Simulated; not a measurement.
# Energy, volume and coordination in Ta3Si3N

These are results of DFT PBE, scalar-relativistic, plane waves, PAW, not measurements. All cells share a 420 eV cutoff and Γ-centred k meshes spaced about 0.3 Å⁻¹ or finer (0.25 for metals, 2π included). No spin polarisation.

These are static total energies at zero pressure. Rows are sorted by volume; energies count from the lowest form computed. Coordination counts Si or Ta atoms around N (for each partner element, those within 1.25 times its shortest distance or 1.15 times the sum of covalent radii, where it is the nearest in units of that sum or under 1.3; a plus sign parts groups by distance over the sum of covalent radii).

```tsv
row	form	source	atoms	coordination	V (Å³/atom)	gap on mesh (eV)	ΔE (meV/atom)
1	P4/mmm	invented	7	N 6	14.1	0	51
2	R3m	invented	7	N 3+3	14.2	0	0
3	P-62m	invented	7	N 2+3	14.7	0	56
4	R32	invented	7	N 3	15.5	0	?
5	P-62m	invented	7	N 6	16.1	0	180
6	Pm	invented	7	N 3+2	17.1	0	249
```

The cell of row 4:

```
CELL_PARAMETERS angstrom
2.94088 1.69792 3.62196
-2.94088 1.69792 3.62196
0.00000 -3.39584 3.62196
ATOMIC_POSITIONS crystal
Ta 0.84324 0.15676 0.50000
Ta 0.50000 0.84324 0.15676
Ta 0.15676 0.50000 0.84324
Si 0.67551 0.32449 0.00000
Si 0.00000 0.67551 0.32449
Si 0.32449 0.00000 0.67551
N 0.50000 0.50000 0.50000
```

Question: Estimate the missing energy, and say where the row ranks.

Answer: 215 meV/atom, which puts it above row 5 and below row 6. Counting Si or Ta atoms around N, row 4 has N 3 and the lowest form (row 2) has N 3+3.

An observed structure of this formula, if there is one, may be missing.

These runs have no spin–orbit coupling, which can matter for Ta. The zero gap of R3m may come from the functional, which often closes small gaps, or the cell may be a true semimetal. Cells relaxed within their symmetry can be saddle points. Some candidate types were left out of the draw beforehand, so a known form may be missing.

Compactness broadly favours low energy here: the three densest forms are also the three lowest. The order isn't strict, since P4/mmm is the densest yet lies 51 meV/atom above R3m, and R32, at the 215 meV/atom given, lies above the roomier P-62m form of row 5. The number of neighbours around N doesn't settle the matter either, as sixfold N occurs at both 51 and 180 meV/atom.

The R32 coordinates suggest why that form is costly. N sits at the centre of a flat Ta triangle, with Si well beyond bonding distance, so the N p orbital perpendicular to the plane can bond to these Ta atoms only through π overlap with their d states, not through σ bonds. Nitrogen in tantalum nitrides commonly prefers a fuller metal shell, and this cell also forgoes strong Si–N bonds. Its Ta–Si contacts probably recover only part of that loss. R3m is thus the best of the six arrangements, but its stability against decomposition into tantalum silicides and nitrides remains untested.

Timing: 13 of the runs behind this (1 unconverged or failed) lasted 20 s to 8.1 min of wall time each (median 60 s), on 1 to 3 threads of Intel Xeon Platinum 8259CL (Skylake/Cascade Lake). For example: PBE cell relaxation (11 runs, 7 atoms), 20 s to 4.7 min each on one thread; PBE phonon run, 8.1 min on 3 threads. Launch command of the longest: `dft run input.yaml --threads 3 --pin off --max-ram 7680MiB --backend cpu --events-out ev --progress --plain --runs-dir out`. This isn't a like-for-like benchmark. The hosts were shared, and the program was a development build.
